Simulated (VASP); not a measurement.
Wanted: the native input for a VASP 6.6.1 run.

* Task: single point
* Functional: PBE
* Potentials or basis: VASP PAW PBE potentials, release 64 (Hg)
* Cutoff: 520 eV
* k mesh: 12 × 12 × 12
* Occupations: fermi-dirac, width 0.05 eV
* Spin: no spin polarisation
* Dipole correction: no
* Further INCAR settings: ALGO = Fast; EDIFF = 1e-06; NBANDS = 12

The structure of Hg lies in POSCAR:

```
Hg
1.0
    3.0335295614      0.0000000000      0.0000000000
    0.0000000000      3.0335295614      0.0000000000
    0.0000000000      0.0000000000      3.2173494972
Hg
1
Direct
    0.0000000000      0.0000000000      0.0000000000
```

The cell isn't the ideal one: z stretched by +4 % at fixed volume.

One way to write it, as run:

INCAR

```
ALGO = Fast
EDIFF = 1E-6
ENCUT = 520
GGA = PE
ISIF = 2
ISMEAR = -1
LASPH = T
LCHARG = F
LREAL = F
LWAVE = F
NBANDS = 12
NELM = 100
PREC = Accurate
SIGMA = 0.05
```

KPOINTS

```
k-points
0
Gamma
  12 12 12
```

Potentials or basis: VASP PAW PBE potentials, release 64 (Hg).

The run is started by

```bash
$ cat potpaw_PBE.64/Hg/POTCAR > POTCAR
$ mpirun -np 1 vasp_std > vasp.out
```

Results of the run:

```
Pressure               : 0.5 GPa
Band gap on the k mesh : none (metal or under the smearing width)
```

Wall time 26 s on 1 thread of AMD EPYC 9R14 (Zen 4), with other jobs on the host, peak memory 0.16 GiB.
